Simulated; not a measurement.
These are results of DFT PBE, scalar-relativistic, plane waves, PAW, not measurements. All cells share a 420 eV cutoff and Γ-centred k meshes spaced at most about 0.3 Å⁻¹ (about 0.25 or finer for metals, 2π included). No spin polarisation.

These are static total energies at zero pressure.

Compare these two cells of Si₃NiPt₂, each relaxed at this level.

A.

```
Si Ni Pt
1.0
     3.37647    0.00000    0.00000
     0.00000    3.37647    0.00000
     0.00000    0.00000   14.63179
Si Ni Pt
6 2 4
Direct
  0.50000 0.00000 0.95215
  0.50000 0.00000 0.27044
  0.50000 0.00000 0.61635
  0.00000 0.50000 0.72956
  0.00000 0.50000 0.04786
  0.00000 0.50000 0.38365
  0.50000 0.00000 0.10753
  0.00000 0.50000 0.89247
  0.50000 0.00000 0.78477
  0.50000 0.00000 0.43823
  0.00000 0.50000 0.21523
  0.00000 0.50000 0.56177
```

B.

```
Si Ni Pt
1.0
     3.38350    0.00000    0.00000
     0.00000    9.97148    0.00000
     0.00000    0.00000    4.92636
Si Ni Pt
6 2 4
Direct
  0.50000 0.34304 0.83074
  0.50000 0.65696 0.83074
  0.50000 0.00000 0.85235
  0.00000 0.15696 0.16926
  0.00000 0.50000 0.14764
  0.00000 0.84304 0.16926
  0.50000 0.00000 0.33148
  0.00000 0.50000 0.66852
  0.50000 0.33410 0.32555
  0.50000 0.66590 0.32555
  0.00000 0.16590 0.67445
  0.00000 0.83410 0.67445
```

Question: Which placement of the atoms is lower in energy, and by how much?

Answer: They are level within the accuracy (6 meV/atom apart, with A the lower in these runs). The two share one framework of sites and differ in which element sits where. A has space group P4/nmm (No. 129), 13.9 Å³/atom and no gap on its mesh; B has space group Pmmn (No. 59), 13.9 Å³/atom and no gap. Counting Si atoms around Ni and Pt (those within 1.25 times the shortest such distance or 1.15 times the sum of covalent radii, 1.27 where that leaves under three), A and B both have Ni 6, Pt 6. In A, Si on its first site has 1 Ni at 2.27 Å, 1 Pt at 2.45 Å, 4 Ni at 2.54 Å and 4 Si at 2.77 Å; around Ni lie 2 Si at 2.27–2.38 Å, 4 Si at 2.54 Å and 4 Pt at 2.86 Å; around Pt on its first site lie 6 Si at 2.45–2.52 Å and 4 Ni at 2.86 Å; 3 more sites not described. In B, Si on a site of symmetry m is surrounded by 4 Pt at 2.44–2.56 Å, 2 Ni at 2.44 Å and 2 Si at 2.78 Å; Ni has 6 Si at 2.36–2.57 Å and 4 Pt at 2.91 Å; Pt is surrounded by 6 Si at 2.44–2.56 Å and 2 Ni at 2.91 Å; 1 more site not described. Both come from invented guesses. Shaken at random and relaxed again, A came back. Shaken at random and relaxed again, B came back. Checks on A: no imaginary mode on a 2×2×1 q mesh.

The k mesh leaves some 4 meV/atom of noise in the energy of each metallic cell. Spin–orbit coupling, which can matter for Pt, is left out.
